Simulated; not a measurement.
# Kick test of a cell of Zn₃CdS₄

The cell was found from a proposed guess, not taken from experiment.

The calculation used DFT PBE, scalar-relativistic, plane waves, PAW. Plane waves to 420 eV, a k mesh through Γ of 8×8×8 on the computed 8-atom cell and Gaussian smearing (0.02 eV); no spin polarisation.

The cell below (8 atoms, space group I-42m (No. 121)) is relaxed within its symmetry.

```
Zn Cd S
1.0
    -2.78391    2.78391    5.54973
     2.78391   -2.78391    5.54973
     2.78391    2.78391   -5.54973
Zn Cd S
3 1 4
Cartesian
  0.0000 2.7839 2.7749
  2.7839 0.0000 2.7749
  0.0000 0.0000 5.5497
  0.0000 0.0000 0.0000
  -1.3109 1.3109 7.0061
  1.4730 1.4730 -1.4563
  1.3109 1.3109 4.0934
  1.3109 -1.3109 7.0061
```

For the test it was strained at random (σ = 1.5 % a component), the atoms were moved at random (σ = 0.10 Å), and all was relaxed again on a coarse 4×4×4 mesh (in the run’s order of axes) with 0.10 eV smearing, with no symmetry imposed.

Question: What happens?

Answer: It returns, within 1 meV/atom of the unmoved cell on that mesh and with the same symmetry when read at 0.1 Å (I222 at 0.01 Å, so small strains and shifts remain). So it is stable against the distortions that fit this cell and that this random move excites. Modes that don't fit the cell aren't tested.

Wall time of the runs with 8 atoms in the input, where recorded: PBE single point, 8.3 s; PBE cell relaxation (2 runs), 2.1 min each. They ran on one thread of Intel Xeon Platinum 8259CL (Skylake/Cascade Lake). This isn't a like-for-like benchmark. The hosts were shared with other jobs. The program was a development build.
